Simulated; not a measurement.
The elements of this relaxed trial crystal are hidden behind letters.

```
lattice vectors (Å)
   3.0260    0.0000    0.0000
  -1.5130    2.6206    0.0000
   0.0000    0.0000    5.6499
fractional positions
X 0.0000 0.0000 0.0000
Z 0.0000 0.0000 0.5000
Q 0.3333 0.6667 0.7438
Q 0.3333 0.6667 0.2562
```

All numbers below come from DFT PBE, scalar-relativistic, plane waves, PAW. Plane waves to 420 eV, an 18×18×8 mesh through Γ for the 4-atom cell and 0.10 eV Gaussian smearing; no spin polarisation.

```
Space group                                : P-6m2 (No. 187)
Conventional cell                          : a = 3.026 Å, c = 5.650 Å
Volume per atom                            : 11.20 Å³
Density                                    : 6.15 g/cm³
Energy over the elements                   : −1.28 eV/atom
Gap on the 18×18×8 mesh of the 4-atom cell : 0 eV (a metal)
```

Energies are uncorrected and count from the elements' standard states at the same level.

Problem. X is a d-block element of period 4, Z is a d-block element of period 5 and Q is a p-block element of period 2. Which elements are they?

Solution. X = Sc, Z = Nb, Q = N, so the formula is ScNbN2. Density times volume gives a mean mass of 6.15 × 11.20/1.6605 = 41.5 u per atom, and this set has 41.5 u. Sc has 6 N at 2.27 Å, 2 Nb at 2.82 Å and 6 Sc at 3.03 Å; Nb is surrounded by 6 N at 2.22 Å and 2 Sc at 2.82 Å; around N lie 3 Nb at 2.22 Å and 3 Sc at 2.27 Å. Other sets within the hints have nearly the same mass, so mass alone doesn't settle it; this one was computed.

The cell is a metal run without spin; a magnetic state may lie lower. Symmetry constrained the relaxation, so the result can be a saddle point.

Wall-clock times with 4 atoms in the input, where recorded: PBE single point, 10 s; PBE cell relaxation (2 runs), 56 to 73 s each. They ran on one thread of Arm Neoverse V2. Launch command: `dft run input.yaml --threads 1 --pin off --max-ram 2048MiB --backend cpu --events-out ev --progress --plain --runs-dir out`. This isn't a like-for-like benchmark. The hosts were shared, so the times are rough. The program was a development build.
